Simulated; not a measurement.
A generator proposed this cell of ZrOF₂.

The sheet is periodic along a and b; c holds vacuum.

```
Zr O F
1.0
     3.42127    0.00000    0.00000
     0.00000    4.00601    0.00000
     0.00000    0.00000   17.00000
Zr O F
1 1 2
Direct
  0.50000 0.50000 0.50000
  0.50000 0.00000 0.50000
  0.00000 0.50000 0.58139
  0.00000 0.50000 0.41861
```

Theory: DFT PBE, scalar-relativistic, plane waves, PAW. Settings: cutoff 420 eV, Γ-centred mesh 6×4×1 on the computed 4-atom cell, Gaussian smearing of 0.10 eV; no spin polarisation.

Formation energies are uncorrected and refer to the elements' standard structures at the same level (F₂, O₂ as molecules).

Task: What does a single point on this coarse mesh give?

Result: The largest force is 1.14 eV/Å, and the energy is −3.37 eV/atom against the elements. The shortest distance is 2.00 Å.

Task: How much does it gain on relaxing, and where does it end?

Result: Relaxing gains about 0.03 eV/atom in 10 ionic steps and ends at −3.408 eV/atom on the finer mesh. The symmetry stays pmmm (No. 37). The area per atom shrinks by 1.6 %, from 3.4 to 3.4 Å². The shortest distance goes from 2.00 Å (Zr–O) to 1.99 Å (Zr–O). In-plane cell: a = 3.394 Å, b = 3.973 Å, γ = 90.0°, thickness 2.59 Å between the outermost nuclei. Zr at height 1.29 Å has 2 O at 1.99 Å and 4 F at 2.13 Å; O at height 1.29 Å has 2 Zr at 1.99 Å; F at height 2.59 Å has 2 Zr at 2.13 Å.

The last run used an 8×6×1 mesh for its 4-atom cell and Gaussian smearing of 0.02 eV. The relaxation can't lower the symmetry of the start. Symmetry constrained the relaxation, so the result can be a saddle point.

Wall time of the runs with 4 atoms in the input, where recorded: PBE single point, 6.8 s; PBE cell relaxation (2 runs), 38 to 56 s each. They ran on one thread of Arm Neoverse V1. Launch command: `dft run input.yaml --threads 1 --pin off --max-ram 2048MiB --backend cpu --events-out ev --progress --plain --runs-dir out`. The times give a sense of scale, and aren't a controlled comparison. The hosts were shared, and the program was a development build.
